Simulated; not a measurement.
# Mn, fcc: geometry optimisation

These are results of DFT, PBEsol, plane waves (420 eV) with PAW, scalar-relativistic, not measurements. (PAW data from PBE, frozen cores regenerated.)

k-point mesh 12×12×9, Fermi-Dirac smearing 0.05 eV, starting moments 3.00, -3.00 μB. Cell and atoms relax.

Starting structure:

```cif
data_structure
_symmetry_space_group_name_H-M 'P 1'
_symmetry_Int_Tables_number 1
_cell_length_a 2.5518
_cell_length_b 2.5518
_cell_length_c 3.6088
_cell_angle_alpha 90.000
_cell_angle_beta 90.000
_cell_angle_gamma 90.000
_cell_volume 23.50
loop_
_atom_site_label
_atom_site_type_symbol
_atom_site_fract_x
_atom_site_fract_y
_atom_site_fract_z
_atom_site_occupancy
Mn1 Mn 0.00000 0.00000 0.00000 1
Mn2 Mn 0.50000 0.50000 0.50000 1
```

The pressure at the start is -13.6 GPa. By how much does the volume change?

From 11.75 to 10.52 Å³ per atom, -10.4 %. The final cell has a = 2.475 Å, c = 3.437 Å (c/a = 1.389).

How much energy does the relaxation gain?

64.7 meV per atom.

Path of the relaxation (the plane waves are chosen anew near the end, which can shift the energy a little):

```
step  E − E(final) (meV/atom)  V (Å³/atom)  P (GPa)  max force (eV/Å)
   0                    64.75       11.750   -13.56             0.000
   1                    20.80       11.211    -8.35             0.000
   2                     2.78       10.438     2.40             0.000
   3                     0.09       10.550    -0.28             0.000
   4                    -0.23       10.516     0.22             0.000
   5                    -0.26       10.525     0.01             0.000
   6                     0.00       10.525     0.00             0.000
```

Which magnetic state does it end in?

antiferromagnetic, largest moment 0.93 μB in the atomic sphere; moments 0.93, -0.93 μB.

The PBEsol relaxation behind this (2 atoms in its input) needed 57 s (wall time) on 2 threads of Intel Xeon Platinum 8259CL (Skylake/Cascade Lake). The host was shared, so the time is rough. The program was a development build.
